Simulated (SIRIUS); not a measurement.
Runs of SIRIUS 7.10.0 on TePt. The structure is cubic, space group F-43m (No. 216). The conventional cell has a = 5.746 Å, b = 5.746 Å, c = 5.746 Å, α = 90.00°, β = 90.00°, γ = 90.00°. Te (site symmetry -43m) is surrounded by 4 Pt at 2.49 Å. Pt (site symmetry -43m) is surrounded by 4 Te at 2.49 Å. The cell was built by a generator and needn't be a form met in nature.

| level | gap on the mesh (eV) | pressure (GPa) |
| --- | --- | --- |
| GAM | none | (b) |
| PBE | none | 19.3 |
| revPBE | none | 20.9 |
| PBEsol | none | 14.5 |
| LDA | none | 12.1 |
| WC | none | 15.1 |
| PBEint | none | (a) |
| RPBE | none | 21.5 |

Alike in all rows: task single point; potentials or basis PseudoDojo 0.4.1 PBE standard (scalar relativistic); no spin polarisation; cell as given; k mesh 7 × 7 × 7; cutoff (eV) 1152; smearing fermi-dirac 0.05 eV.

Task: Estimate the missing entries.

Result: (a) 15.4; (b) 23.5.

Caveats: the potentials were made for another functional, which shifts forces and pressure (some runs).

A k mesh can miss the band edges, and the runs leave out spin-orbit coupling on Pt, Te.

A gap of «none» marks a metal or a gap under the smearing width.

Cost: 8 timed runs behind this (inputs of 2 atoms) took 43 to 67 s of wall time each (median 43 s), on one thread of Arm Neoverse V2. For example: LDA single point, 43 s; revPBE single point, 43 s; WC single point, 43 s; RPBE single point, 43 s; PBEsol single point, 44 s; GAM single point, 67 s. Each time covers all that its run computed. The hosts were shared, so the times are rough.
